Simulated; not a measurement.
**AgI: from a first guess to the relaxed rocksalt type**

First guess:

```xyz
2
Lattice="0.0000 2.7999 2.7999 2.7999 0.0000 2.7999 2.7999 2.7999 0.0000" Properties=species:S:1:pos:R:3 pbc="T T T"
Ag    0.0000    0.0000    0.0000
I     2.7999    2.7999    2.7999
```

Method: DFT, PBE, PAW with the program's default frozen-core files, scalar-relativistic.

Cell and atoms relax within the symmetry of the start on a 11×11×11 k mesh with 0.08 eV Fermi–Dirac smearing.

The start is built from a prototype, known or not as a phase of this compound; the cutoff is 420 eV.

Spin–orbit coupling is left out, though it moves levels of the heavy atoms by tenths of an eV or more.

Task: What is the pressure of the first guess?

Result: 21.3 GPa.

Task: What does it relax to?

Result: a = 6.158 Å, b = 6.158 Å, c = 6.158 Å, α = 90.00°, β = 90.00°, γ = 90.00° (conventional cell), 29.19 Å³ per atom:
```cif
data_structure
_symmetry_space_group_name_H-M 'Fm-3m'
_symmetry_Int_Tables_number 225
_cell_length_a 6.1578
_cell_length_b 6.1578
_cell_length_c 6.1578
_cell_angle_alpha 90.000
_cell_angle_beta 90.000
_cell_angle_gamma 90.000
_cell_volume 233.49
loop_
_atom_site_label
_atom_site_type_symbol
_atom_site_symmetry_multiplicity
_atom_site_Wyckoff_symbol
_atom_site_fract_x
_atom_site_fract_y
_atom_site_fract_z
_atom_site_occupancy
Ag1 Ag 4 a 0.00000 0.00000 0.00000 1
I1 I 4 b 0.50000 0.00000 0.00000 1
```

Task: How much energy does the relaxation release?

Result: 356 meV/atom.

Run time: the run behind this (2 atoms in its input) took 23 s of wall time on one thread of Arm Neoverse V2, with a peak memory of 0.37 GiB. Command: `dft run input.yaml --threads 1 --pin off --max-ram 2048MiB --backend cpu --events-out ev --progress --plain --runs-dir out`. The host was shared, and the program was a development build.
